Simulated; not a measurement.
PRu, DFT, LDA, PAW with the program's default frozen-core files, scalar-relativistic, run on 1 thread of Intel(R) Xeon(R) Platinum 8488C (Sapphire Rapids) on a shared host.

The cell was built from the rocksalt type and relaxed in the same program, and has space group Fm-3m; it needn't be a known or the stable phase.

Command: `dft run input.yaml --threads 1 --pin off --max-ram 2048MiB --backend cpu --events-out ev --progress --plain --runs-dir out`

```yaml
crystal:
  lattice:
    - [0.0, 2.4363556583, 2.4363556583]
    - [2.4363556583, 0.0, 2.4363556583]
    - [2.4363556583, 2.4363556583, 0.0]
  atoms:
    - { symbol: Ru, position: [0.0, 0.0, 0.0] }
    - { symbol: P, position: [0.5, 0.5, 0.5] }
kpoints:
  mp_grid: { grid: [15, 15, 15] }
  band_path:
    path:
      - [0.0, 0.0, 0.0]
      - [0.5, 0.0, 0.5]
      - [0.625, 0.25, 0.625]
      - [0.375, 0.375, 0.75]
      - [0.0, 0.0, 0.0]
      - [0.5, 0.5, 0.5]
      - [0.5, 0.25, 0.75]
      - [0.5, 0.0, 0.5]
    npoints: 5
scf:
  occupations: { method: fermi_dirac, width: 0.08 }
hamiltonian:
  xc: lda
  pseudopotentials: { kind: paw }
output:
  forces: true
  stress: true
  eigenvalues: true
  efg: { contact_densities: true }
  write_density: true
  write_potential: true
  elf: true
  volumetric_format: npy
```

Q: How large is the problem that the program sets up?

A: 120 irreducible k-points, 537 plane waves at Γ, 15 bands.

Q: Estimate the wall time.

A: 6 s of wall time for 6 SCF iterations. Times on shared machines scatter by tens of per cent.

Q: And the same cell and mesh by all-electron LAPW, asked for forces, stress, eigenvalues and the same band path, on the same hardware?

A: 33 s.
